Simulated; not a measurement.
Computed with an electronic-structure code, DFT PBE, scalar-relativistic, plane waves, PAW. All cells share a 420 eV cutoff and Γ-centred k meshes spaced at most about 0.3 Å⁻¹ (about 0.25 or finer for metals, 2π included). No spin polarisation in the final relaxations.

All energies are static (0 K, no zero-point motion).

Two relaxed structures of CaGeN:

A.

```
CELL_PARAMETERS angstrom
3.12036 0.00000 0.00000
0.00000 3.12036 0.00000
0.00000 0.00000 6.06527
ATOMIC_POSITIONS crystal
Ca 0.00000 0.00000 0.00000
Ge 0.00000 0.00000 0.50000
N 0.50000 0.50000 0.50000
```

B.

```
CELL_PARAMETERS angstrom
4.65203 0.00000 0.00000
-2.32601 4.02877 0.00000
0.00000 0.00000 5.90614
ATOMIC_POSITIONS crystal
Ca 0.33333 0.66667 0.25000
Ca 0.66667 0.33333 0.75000
Ge 0.66667 0.33333 0.25000
Ge 0.33333 0.66667 0.75000
N 0.00000 0.00000 0.50000
N 0.00000 0.00000 0.00000
```

**Question.** Which is lower in energy, and by how much?

**Answer.** A is lower, by 290 meV/atom. A has space group P4/mmm (No. 123), 19.7 Å³/atom and no gap on its mesh; B has space group P6_3/mmc (No. 194), 18.4 Å³/atom and no gap. Counting Ge or N atoms around Ca (for each partner element, those within 1.25 times its shortest distance or 1.15 times the sum of covalent radii, where it is the nearest in units of that sum or under 1.3; a plus sign parts groups by distance over the sum of covalent radii), A has Ca 2 and B has Ca 5+6. The lower one is the more open, so pressure narrows the difference. Even the lower one lies +0.87 eV/atom against the reference forms of the elements (uncorrected), so neither is stable at this level. In A, around Ca lie 2 Ge at 3.03 Å and 4 Ca at 3.12 Å; Ge has 4 N at 2.21 Å and 2 Ca at 3.03 Å; around N lie 4 Ge at 2.21 Å. In B, Ca has 3 Ge at 2.69 Å, 2 Ge at 2.95 Å and 6 N at 3.06 Å; around Ge lie 3 Ca at 2.69 Å, 2 Ca at 2.95 Å and 6 N at 3.06 Å; N has 2 N at 2.95 Å, 6 Ca at 3.06 Å and 6 Ge at 3.06 Å. Both come from invented guesses. A third cell relaxed alike, in Pm, lies 1.31 eV/atom below the lower of the two.

In P4/mmm an odd number of electrons in the primitive cell allows no gap without spin; a larger cell or a magnetic state could open one. A magnetic state wasn't ruled out in cells without spin, among them P4/mmm. Cells relaxed within their symmetry can be saddle points.

Timing: 3 of the runs behind this (PBE cell relaxation; inputs of 3 to 6 atoms) took 68 s to 2.5 min of wall time each, on one thread of AMD EPYC 7R43 (Zen 3) or AMD EPYC 9R45 (Zen 5). Launch command: `dft run input.yaml --threads 1 --pin off --max-ram 2560MiB --backend cpu --events-out ev --progress --plain --runs-dir out`. The hosts were shared with other jobs. The program was a development build.
